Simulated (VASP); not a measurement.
# MgTe (strained zincblende): one PBE single-point calculation in two programs

```
Mg Te
1.0
    -0.03846    3.22698    3.22698
     3.22698   -0.03846    3.22698
     3.22698    3.22698   -0.03846
Mg Te
1 1
Direct
  0.99890 0.99890 0.99890
  0.25110 0.25110 0.25110
```

Each program uses its own PAW datasets. VASP's cell holds 8 valence electrons and the unnamed code's 26. The unnamed code's stress includes a Pulay correction; VASP's doesn't.

Cutoffs: 520 eV in VASP, 420 eV in the unnamed code. k meshes: 8×8×8 and 8×8×8.

|  | VASP | unnamed code |
| --- | --- | --- |
| gap between bands v and c | 2.28 eV | 2.29 eV |
| least direct gap | 2.28 eV | 2.29 eV |
| pressure | 0.2 GPa | 0.3 GPa |

Band v is the last that the valence electrons fill when counted band by band, and c is the next. Levels in eV from the top of v, the unnamed code:

```json
{"point": "Γ", "v−1": "-0.10", "v": "0.00", "c": "2.29", "c+1": "5.33"}
{"point": "X", "v−1": "-1.27", "v": "-1.17", "c": "2.80", "c+1": "3.48"}
{"point": "K", "v−1": "-1.97", "v": "-0.95", "c": "3.45", "c+1": "5.04"}
{"point": "L", "v−1": "-0.48", "v": "-0.43", "c": "3.15", "c+1": "5.44"}
{"point": "W", "v−1": "-1.89", "v": "-1.47", "c": "4.50", "c+1": "5.50"}
```

VASP:

| point | v−1 | v | c | c+1 |
| --- | --- | --- | --- | --- |
| Γ | -0.10 | 0.00 | 2.28 | 5.31 |
| X | -1.27 | -1.18 | 2.79 | 3.46 |
| K | -1.98 | -0.96 | 3.44 | 5.03 |
| L | -0.49 | -0.43 | 3.14 | 5.42 |
| W | -1.90 | -1.48 | 4.50 | 5.48 |

Time and hardware: the PBE single point behind this (2 atoms in its input) needed 60 s (wall time) on one MPI rank of Intel Xeon Platinum 8488C. The command was `mpirun -np 1 vasp_std`. The host was shared with other jobs, which can slow a run.
